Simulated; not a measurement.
## How far is this Cd3HgTe4 from the hull?

Level of theory: DFT PBE, scalar-relativistic, plane waves, PAW. All cells share a 420 eV cutoff and Γ-centred k meshes spaced at most about 0.3 Å⁻¹ (about 0.25 or finer for metals, 2π included). No spin polarisation.

Formation energies are uncorrected and refer to the elements' standard structures at the same level. The references include crystalline Hg.

These are static total energies at zero pressure. The k mesh leaves some 4 meV/atom of noise in the energy of each metallic cell. These runs have no spin–orbit coupling, which can matter for Hg and Te. The reference form of Te is held partly by dispersion forces, which this level lacks.

The competitors are the elements and 10 reference phases of this chemical system (from databases or known types, among them Cd2Hg, Cd3Hg, CdHg, CdHg2, CdHg3, CdHgTe2, CdTe, CdTe2), relaxed at the same level; other known phases may be missing.

The candidate was reached from: Cd and Hg ordered on zinc blende sites.

```cif
data_structure
_symmetry_space_group_name_H-M 'P-43m'
_symmetry_Int_Tables_number 215
_cell_length_a 6.6293
_cell_length_b 6.6293
_cell_length_c 6.6293
_cell_angle_alpha 90.000
_cell_angle_beta 90.000
_cell_angle_gamma 90.000
_cell_volume 291.35
loop_
_atom_site_label
_atom_site_type_symbol
_atom_site_symmetry_multiplicity
_atom_site_Wyckoff_symbol
_atom_site_fract_x
_atom_site_fract_y
_atom_site_fract_z
_atom_site_occupancy
Cd1 Cd 3 c 0.00000 0.50000 0.50000 1
Hg1 Hg 1 a 0.00000 0.00000 0.00000 1
Te1 Te 4 e 0.74905 0.74905 0.25095 1
```

**Question.** Is it stable, and against what?

**Answer.** Too close to call. Its formation energy is -0.389 eV/atom. The lowest competing mixture at this composition is this:

```tsv
phase	space group	source	share of atoms	ΔE_f (eV/atom)
CdTe	F-43m (No. 216)	COD	0.7500	-0.464
HgTe	F-43m (No. 216)	Materials Project	0.2500	-0.175
```

The mixture lies at -0.392 eV/atom, and the candidate lies level with it within the noise. The candidate matches no cell in the subsets of the Crystallography Open Database and the Materials Project at hand. Checks: no imaginary mode at Γ (other wave vectors untested).
